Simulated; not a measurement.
Crystal: TiO₂, fluorite type, 3 atoms in the cell.

Computed with r²SCAN, all-electron LAPW, point nucleus.

k-mesh 12×12×12 Γ-centred; Fermi–Dirac smearing of 0.1 eV; no spin polarisation.

(1) What equilibrium volume, lattice constant and bulk modulus does this give?

## Answers

(1) V₀ = 9.176 Å³/atom (a₀ = 4.793 Å), B₀ = 276 GPa, B₀′ = 4.22. The points behind the fit:

```json
{"V (Å³/atom)": "8.642", "a (Å)": "4.6981", "E − E(min) (meV/atom)": "29.66", "P (GPa)": "18.79"}
{"V (Å³/atom)": "8.923", "a (Å)": "4.7487", "E − E(min) (meV/atom)": "6.20", "P (GPa)": "8.17"}
{"V (Å³/atom)": "9.205", "a (Å)": "4.7981", "E − E(min) (meV/atom)": "0.00", "P (GPa)": "-0.88"}
{"V (Å³/atom)": "9.487", "a (Å)": "4.8466", "E − E(min) (meV/atom)": "8.50", "P (GPa)": "-8.59"}
{"V (Å³/atom)": "9.769", "a (Å)": "4.8941", "E − E(min) (meV/atom)": "29.53", "P (GPa)": "-15.15"}
```

This cubic structure is a model: it isn't the usual form of the substance at ambient conditions, and such phases are metastable or hypothetical.
